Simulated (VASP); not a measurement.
Crystal: MgCd2S3.

```
CELL_PARAMETERS angstrom
3.01161 1.73875 4.16929
-3.01161 1.73875 4.16929
0.00000 -3.47751 4.16929
ATOMIC_POSITIONS crystal
Mg 0.00000 0.00000 0.00000
Cd 0.62997 0.62997 0.62997
Cd 0.37003 0.37003 0.37003
S 0.00000 0.00000 0.50000
S 0.50000 0.00000 0.00000
S 0.00000 0.50000 0.00000
```

The cell was built by a generator and needn't be a form met in nature.

| Quantity | Value |
| --- | --- |
| Program | VASP 6.6.1 |
| Task | relaxation of cell and atoms |
| Functional | PBE |
| Potentials or basis | VASP PAW PBE potentials, release 64 (Mg, Cd, S) |
| Cutoff | 520 eV |
| k mesh | 3 × 3 × 3 |
| Occupations | gaussian, width 0.15 eV |
| Spin | no spin polarisation |

At the start: pressure -3.4 GPa; volume 21.83 Å³/atom.

**Question.** How do energy, volume and symmetry change on relaxing?

**Answer.** Over 22 steps the energy falls by 373.7 meV/atom and the volume is 22.26 Å³/atom (+2.0 %); space group R-3m (No. 166, to 0.05 Å).

Step by step:
```tsv
step	energy change (eV)	largest force (eV/Å)	pressure (GPa)	volume (Å³)
1	0.0000	0.1189	-3.43	130.99
2	-0.8259	0.3122	0.15	122.00
3	2.1533	6.6530	43.43	93.44
4	-1.2065	0.1953	3.16	116.96
5	-1.2842	0.5973	11.85	108.05
6	-1.3736	0.1167	7.11	112.07
7	-1.7397	0.9559	6.51	115.28
8	-1.7487	2.2074	6.63	118.20
9	-1.7937	1.6906	6.23	117.16
10	-2.1152	0.9446	0.71	127.27
11	-2.1497	0.7911	-0.86	131.61
12	-2.1509	0.7639	-1.32	132.55
13	-2.1979	0.4217	-0.57	131.37
14	-2.2182	0.2455	0.02	130.51
15	-2.2233	0.1167	0.99	128.80
16	-2.2269	0.1056	0.61	129.55
17	-2.2269	0.0017	0.80	129.38
18	-2.2269	0.0887	0.93	129.47
19	-2.2360	0.0064	0.44	131.12
20	-2.2393	0.0303	-0.01	132.89
21	-2.2390	0.0407	-0.14	133.44
22	-2.2421	0.0255	-0.17	133.58
```

Final structure:
```
Mg Cd S
1.0
     3.45714    1.99598    3.22645
    -3.45714    1.99598    3.22645
     0.00000   -3.99196    3.22645
Mg Cd S
1 2 3
Direct
  0.00000 0.00000 0.00000
  0.65066 0.65066 0.65066
  0.34934 0.34934 0.34934
  0.00000 0.00000 0.50000
  0.50000 0.00000 0.00000
  0.00000 0.50000 0.00000
```

Caveat: the k mesh is coarse (spacing up to 0.44 Å⁻¹), so the values aren't converged.

Time and hardware: the PBE cell relaxation behind this (6 atoms in its input) took 2.1 min of wall time on one MPI rank of Intel Xeon Platinum 8488C (Sapphire Rapids). Launch command: `mpirun -np 1 vasp_std > vasp.out`. The host was shared, so the time is rough.
